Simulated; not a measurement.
## Notes on LaBr

```
Br La
1.0
     1.93515    3.35177    0.00000
    -1.93515    3.35177    0.00000
     0.00000   -2.23451   10.08623
Br La
2 2
Direct
  0.37080 0.37080 0.11240
  0.62920 0.62920 0.88760
  0.12760 0.12760 0.38280
  0.87240 0.87240 0.61720
```

Single point with PBE, spin-orbit coupling. Cutoff 420 eV, PAW datasets, 6×6×6 Γ-centred k mesh, fermi-dirac filling (width 0.1 eV).

The state carries no moments; the state need not be the lowest.

- Charges: Bader charges in e: La +0.55, Br -0.55. In the mean La gives up most and Br takes most.
- Formation energy: -0.54 eV an atom against the elements' usual phases (free molecules for gases, crystals otherwise, with no correction for O₂ or N₂), so it is bound against them; other compounds may still compete. Relaxing would lower it.
- Stress: The pressure is -1.0 GPa (compression positive), so with the atoms held at these fractions the cell would first shrink; the forces are large, so a full relaxation may end otherwise. The principal stresses -7.0, 2.0, 2.0 GPa differ, so its shape would change too.
- At the Fermi level: It is a metal, with about 5 states/eV a cell as the mean within 0.25 eV of the Fermi level, mostly La d (58 %), Br p (13 %) and La s (13 %).
- Forces: The largest is on La4 (and as large on other atoms): 3.28 eV/Å, components (0.00, 0.00, 3.28). It makes 137° with the line to a nearest neighbour, La3 at 3.25 Å, pointing away from it.

Origin: a known structure type with other elements, at an estimated volume, so it need not be a known compound. Caveats: the k mesh is coarse if the cell is a metal; atoms or cell far from equilibrium; f levels without a U or exact exchange are poorly placed.

Timing: the run behind this (4 atoms in its input) took 36 s of wall time on 2 threads (processor not recorded). The program was a development build.
